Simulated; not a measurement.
Input

```yaml
crystal:
  lattice:
    - [-2.0064713984, 2.0064713984, 2.0064713984]
    - [2.0064713984, -2.0064713984, 2.0064713984]
    - [2.0064713984, 2.0064713984, -2.0064713984]
  atoms:
    - { symbol: Bi, position: [0.0, 0.0, 0.0] }
hamiltonian:
  xc: revpbe
  pseudopotentials:
    kind: paw
    paw:
      Bi: "pseudopotentials/Bi.paw"
basis:
  ecutwfc: 420
  fft_grid_basis: typed
kpoints:
  mp_grid: { grid: [18, 18, 18], shift: [0, 0, 0] }
magnetization:
  spin_polarized: false
scf:
  occupations: { method: fermi_dirac, width: 0.1 }
```

and its output:

```
Engine: dft, aarch64-unknown-linux-gnu
Pseudopotentials: kind: paw
Pseudopotential: Bi, paw, valence charge 15, recommended cutoff 420 eV (normal) 
Functional definition: revPBE
  parameter kappa = 1.245
  parameter beta = 0.06672455060314922
  exchange = pbe_x(kappa = kappa, mu = beta*pi^2/3)
  correlation = pbe_c(beta = beta)
Crystal: 1 atoms, lattice volume = 32.312 Å³
Basis set: ecut = 420 eV, 627 PW (Γ)
Bands: 12, of which v1, the nominal top of the filled ones, is band 8 counted from 1 (7 counted from 0)
Symmetry: 48 space group operations
Space group: Im-3m (ITA 229), of the structure as read, at distance tolerance 3.2e-5 Å
k-points: 195 of 5832
Non-local potential: Bi, projectors of the file, l = 0: 2, l = 1: 2, l = 2: 2, l = 3: 2
PAW form: soft (Blöchl's): semilocal exchange-correlation on the pseudo side does not see the compensation charge
PAW frozen core: Bi, regenerated for the run's functional, and the local potential with it (the file was generated under x = pbe(κ = 0.804, μ = 0.2195149727645171), c = pbe(β = 0.06672455060314922))
PAW one-centre angular grid: Bi, 590 points (default); XC on 64 Gauss nodes
Initial density: superposition of atomic densities (neutral atoms: chi_scale 0, normalization atom), corrected by the library's trained network
Initial wavefunctions: pseudopotential atomic-orbital guess
Functional: x = revpbe(κ = 1.245, μ = 0.2195149727645171), c = pbe(β = 0.06672455060314922)
SCF iter   1: F=—  HF=-12407.506558 eV  |F-HF|=—  |Δ(HF+E_count)|=         —  Δρ=1.66e-3  dr2=6.26e-4  ethr=1.77e-3  ⟨swp⟩=5.3  Hψ=13250  notcnv=0
SCF iter   2: F=—  HF=-12407.505945 eV  |F-HF|=—  |Δ(HF+E_count)|=   6.13e-4  Δρ=5.59e-4  dr2=6.20e-5  ethr=4.17e-6  ⟨swp⟩=2.1  Hψ=5313  notcnv=0
SCF iter   3: F=—  HF=-12407.505999 eV  |F-HF|=—  |Δ(HF+E_count)|=   5.43e-5  Δρ=2.47e-4  dr2=1.19e-5  ethr=4.13e-7  ⟨swp⟩=2.8  Hψ=3759  notcnv=0
SCF iter   4: F=—  HF=-12407.506016 eV  |F-HF|=—  |Δ(HF+E_count)|=   1.61e-5  Δρ=5.18e-5  dr2=6.09e-7  ethr=7.95e-8  ⟨swp⟩=2.0  Hψ=3738  notcnv=0
iter 5 did not close the SCF: its close was put off for the readings that it lacked (scf_convergence_deferred on its scf_iter line)
SCF iter   5: F=-12407.506016 eV  HF=-12407.506016 eV  |F-HF|=3.91e-9  |Δ(HF+E_count)|=   5.27e-8  Δρ=8.43e-6  dr2=2.47e-8  ethr=4.06e-9  ⟨swp⟩=2.1  Hψ=3603  notcnv=0
SCF iter   6: F=-12407.506016 eV  HF=-12407.506016 eV  |F-HF|=1.23e-9  |Δ(HF+E_count)|=   8.81e-9  Δρ=3.77e-6  dr2=1.90e-9  ethr=1.65e-10  ⟨swp⟩=1.0  Hψ=6656  notcnv=0
SCF 1 converged in 6 iterations: F = -12407.506016 eV  dr2 = 1.90e-9
SCF converged after 6 iterations
Free energy (F): -12407.506016 eV
Harris-Foulkes:  -12407.506016 eV  (|F-HF|=1.23e-9)
Internal energy: -12407.481760 eV  (E = F + TS)
E sigma→0 (E₀):  -12407.493888 eV
Entropy (-TS):   -0.024256 eV (-24.256 meV/atom)
Fermi energy:    11.226868 eV
--- Per-component energies (eV) ---
  E_band       = -89.788272
  E_kinetic    = 301.314539
  E_local      = -1427.072670  (includes V_loc(G=0)·N_el)
  E_nonlocal   = 559.860969
  E_hartree    = 452.845073
  E_xc         = -151.244699
  E_vxc        = -143.853922  (∫ρ·V_xc dr)
  E_paw        = -10674.125909  (= ΣΔE_a)
  E_vpaw       = -285.726120  (= ΣTr[D̂ρ^β])
  E_aug_tail   = -0.000423  (compensation charges beyond the density's cutoff)
  E_ewald      = -1469.099696
  E_core_change = 0.041055  (= ΣΔE_core)
  E_smearing   = -0.024256  (= −TS)
  E_closure    = 0.000000  (closes the sum)
  Σ components = -12407.506016   (vs F -12407.506016, Δ=0.00e0)
```

Launched by

```sh
dft run input.yaml --threads 2 --pin off --max-ram 5120MiB --backend cpu --events-out ev --progress --plain --runs-dir out
```

On 2 threads of Arm Neoverse V1 (shared host) this took about 1.9 s of wall time and 3.4 s of CPU time.
